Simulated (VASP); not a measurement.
## From VASP inputs to the unnamed code: Na2S (strained antifluorite)

INCAR

```
ENCUT = 520
ISMEAR = -1
NBANDS = 17
PREC = Accurate
ISIF = 2
GGA = PE
NSW = 0
LASPH = .TRUE.
LCHARG = .FALSE.
LWAVE = .FALSE.
LREAL = .FALSE.
IBRION = -1
EDIFF = 1E-7
SIGMA = 0.02
NELM = 120
```

KPOINTS

```
KPOINTS created by Atomic Simulation Environment
0
Gamma
8 8 8
0 0 0
```

KPOINTS_OPT

```
special points
6
Reciprocal
0.0000000000 0.0000000000 0.0000000000 1
0.5000000000 0.0000000000 0.5000000000 1
0.6250000000 0.2500000000 0.6250000000 1
0.3750000000 0.3750000000 0.7500000000 1
0.5000000000 0.5000000000 0.5000000000 1
0.5000000000 0.2500000000 0.7500000000 1
```

POSCAR

```
S  Na
 1.0000000000000000
     0.0538229122000000    3.2604238762000000    3.2604238762000000
     3.2604238762000000    0.0538229122000000    3.2604238762000000
     3.2604238762000000    3.2604238762000000    0.0538229122000000
 S   Na
   1   2
Cartesian
  0.0000000000000000 -0.0000000000000000  0.0000000000000000
  1.6358622462132724  1.6358622462132724  1.6358622462132728
  4.9388084183867269  4.9388084183867269  4.9388084183867269
```

VASP ran with the recommended PBE PAW datasets (20 valence electrons in the cell).

Write an unnamed-code input for this cell and level of theory.



```yaml
crystal:
  lattice:
    - [0.0538229122, 3.2604238762, 3.2604238762]
    - [3.2604238762, 0.0538229122, 3.2604238762]
    - [3.2604238762, 3.2604238762, 0.0538229122]
  atoms:
    - { symbol: S, position: [0.0, 0.0, 0.0] }
    - { symbol: Na, position: [0.2488128044, 0.2488128044, 0.2488128044] }
    - { symbol: Na, position: [0.7511871956, 0.7511871956, 0.7511871956] }
kpoints:
  mp_grid: { grid: [8, 8, 8] }
  band_path:
    path:
      - [0.0, 0.0, 0.0]
      - [0.5, 0.0, 0.5]
      - [0.625, 0.25, 0.625]
      - [0.375, 0.375, 0.75]
      - [0.5, 0.5, 0.5]
      - [0.5, 0.25, 0.75]
    npoints: 1
hamiltonian:
  xc: pbe
scf:
  occupations: { method: fermi_dirac, width: 0.02 }
  n_extra_bands: 4
output:
  forces: true
  stress: true
  eigenvalues: true
```

Other inputs would serve too.

```
                              VASP  unnamed
gap between bands v and c  2.57 eV  2.57 eV
         least direct gap  2.57 eV  2.57 eV
                 pressure  1.5 GPa  1.5 GPa
```

Datasets and cutoffs are each program's own. VASP's cell holds 20 valence electrons and the unnamed code's 24. The unnamed code's stress includes a Pulay correction; VASP's doesn't.

Timing: the PBE single point behind this (3 atoms in its input) took 61 s of wall time on one MPI rank of Intel Xeon Platinum 8488C. The command was `mpirun -np 1 vasp_std`. The host was shared with other jobs, which can slow a run.
